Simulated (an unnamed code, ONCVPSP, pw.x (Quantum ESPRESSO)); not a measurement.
## Equation-of-state test of one ONCV potential (Ga (Z = 31))

Ga (Z = 31), optimised norm-conserving Vanderbilt (ONCV), made with ONCVPSP 4.0.1 (PBEsol, scalar-relativistic). Core [Ar] 3d10, reference 4s2 4p1. Waves: 4s: rc 1.40 bohr, ncon 3, nbas 6, qcut 5.7 1/bohr, local; 4p: rc 2.60 bohr, ncon 5, nbas 9, qcut 3.1 1/bohr, 2 projectors, debl 2.3 Ha. Local part: the s channel. Core correction: Teter function, fcfact 2.75, rcfact 1.25.

Atomic tests: cutoffs needed: 12 Ha and 47 Ha (the cutoffs (Ha) at which the residual kinetic energy of the hardest occupied pseudo-wave falls to 1 and 0.1 mHa per electron); ghost test: no bound ghost flagged; GHOST(+) flagged for p at 81.7 eV; largest excitation error: -88 meV (all-electron minus pseudo) for 4s1 4p0, out of 4 test configurations.

Crystal test: bcc Ga in pw.x 7.5, no spin, 14³ k-points, Fermi–Dirac smearing 0.01 Ry, cutoffs 110/440 Ry. The lattice is a test structure that the element need not adopt, and mesh and smearing are coarse.

pw.x input:

```
&control
  calculation='scf', prefix='x', pseudo_dir='./', outdir='./tmp', tstress=.true., disk_io='low'
/
&system
  ibrav=0, nat=1, ntyp=1, ecutwfc=110, ecutrho=440, nbnd=8,
  occupations='smearing', smearing='fd', degauss=0.01
/
&electrons
  conv_thr=1e-09, mixing_beta=0.4, electron_maxstep=70
/
ATOMIC_SPECIES
Ga 1.0 Ga.UPF
CELL_PARAMETERS angstrom
  -1.65462431 1.65462431 1.65462431
  1.65462431 -1.65462431 1.65462431
  1.65462431 1.65462431 -1.65462431
ATOMIC_POSITIONS crystal
Ga 0.0000 0.0000 0.0000
K_POINTS automatic
14 14 14 0 0 0
```

```bash
pw.x < Ga.scf.in > Ga.scf.out
```

Task: How does the run end?

Result: It converges; the pressure is -12.43 GPa against -0.58 GPa from all-electron LAPW. This is a poor potential for the solid. The log shows:

```
Message from routine setup:
     using ibrav=0 with symmetry is DISCOURAGED, use correct ibrav instead
     lattice parameter (alat)  =       5.4158  a.u.
     unit-cell volume          =     122.2798 (a.u.)^3
     number of electrons       =         3.00
     number of Kohn-Sham states=            8
     kinetic-energy cutoff     =     110.0000  Ry
     charge density cutoff     =     440.0000  Ry
     scf convergence threshold =      1.0E-09
     Exchange-correlation= PBESOL
     number of k points=   104  Fermi-Dirac smearing, width (Ry)=  0.0100
     iteration #  1     ecut=   110.00 Ry     beta= 0.40
     total energy              =      -4.97736922 Ry
     estimated scf accuracy    <       0.00447491 Ry
     iteration #  2     ecut=   110.00 Ry     beta= 0.40
     total energy              =      -4.97685310 Ry
     estimated scf accuracy    <       0.00140138 Ry
     iteration #  3     ecut=   110.00 Ry     beta= 0.40
     total energy              =      -4.97690963 Ry
     estimated scf accuracy    <       0.00000100 Ry
     iteration #  4     ecut=   110.00 Ry     beta= 0.40
     total energy              =      -4.97691123 Ry
     estimated scf accuracy    <       0.00000005 Ry
     iteration #  5     ecut=   110.00 Ry     beta= 0.40
     the Fermi energy is     5.7742 ev
!    total energy              =      -4.97691123 Ry
     estimated scf accuracy    <          9.7E-10 Ry
     smearing contrib. (-TS)   =      -0.00177054 Ry
     The total energy is F=E-TS. E is the sum of the following terms:
     one-electron contribution =       2.43118039 Ry
     hartree contribution      =       0.01291054 Ry
     xc contribution           =      -2.18173011 Ry
     ewald contribution        =      -5.23750151 Ry
     convergence has been achieved in   5 iterations
          total   stress  (Ry/bohr**3)                   (kbar)     P=     -124.33
```

Cost: one of the runs behind this, made with ONCVPSP, took 4.3 s on one thread of Intel Xeon Platinum 8488C. Launch command: `oncvpsp.x < Ga.dat > Ga.out`. The machine was shared with other jobs, which can slow a run.
